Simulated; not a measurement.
Theory: DFT PBE, scalar-relativistic, plane waves, PAW. All cells share a 420 eV cutoff and Γ-centred k meshes spaced at most about 0.3 Å⁻¹ (about 0.25 or finer for metals, 2π included). No spin polarisation.

All energies are static (0 K, no zero-point motion).

Two relaxed structures of Ga3F:

1.

Space group Fm-3m (No. 225). a = 6.417 Å, b = 6.417 Å, c = 6.417 Å, α = 90.00°, β = 90.00°, γ = 90.00°
```
atom  site  symmetry       x       y       z
  Ga    8c      -43m  0.2500  0.7500  0.7500
  Ga    4a      m-3m  0.0000  0.0000  0.0000
   F    4b      m-3m  0.5000  0.0000  0.0000
```

2.

Space group Pm-3m (No. 221). a = 4.788 Å, b = 4.788 Å, c = 4.788 Å, α = 90.00°, β = 90.00°, γ = 90.00°
| atom | site | symmetry | x | y | z |
| --- | --- | --- | --- | --- | --- |
| Ga | 3d | 4/mm.m | 0.5000 | 0.0000 | 0.0000 |
| F | 1a | m-3m | 0.0000 | 0.0000 | 0.0000 |

Question: Which is lower in energy, and by how much?

Answer: Cell 1 is lower, by 300 meV/atom. Cell 1 has space group Fm-3m (No. 225), 16.5 Å³/atom and no gap on its mesh; cell 2 has the anti-ReO3 type, space group Pm-3m (No. 221), 27.4 Å³/atom and no gap. Counting Ga atoms around F (those within 1.25 times the shortest such distance or 1.15 times the sum of covalent radii, 1.27 where that leaves under three; a plus sign parts nearer from farther groups; the shortest distance is added where it exceeds 1.18 times the sum of covalent radii), cell 1 has F 8+6 from 2.8 Å and cell 2 has F 6 from 2.4 Å. The denser one is the lower, and pressure would at first widen the difference. Both come from invented guesses. The lowest form computed isn't among them: it has space group Im-3m (No. 229), 17.3 Å³/atom and lies 161 meV/atom below the best shown.

Cells relaxed within their symmetry can be saddle points. Some types were kept out of the candidates beforehand, so the set may lack a known form.
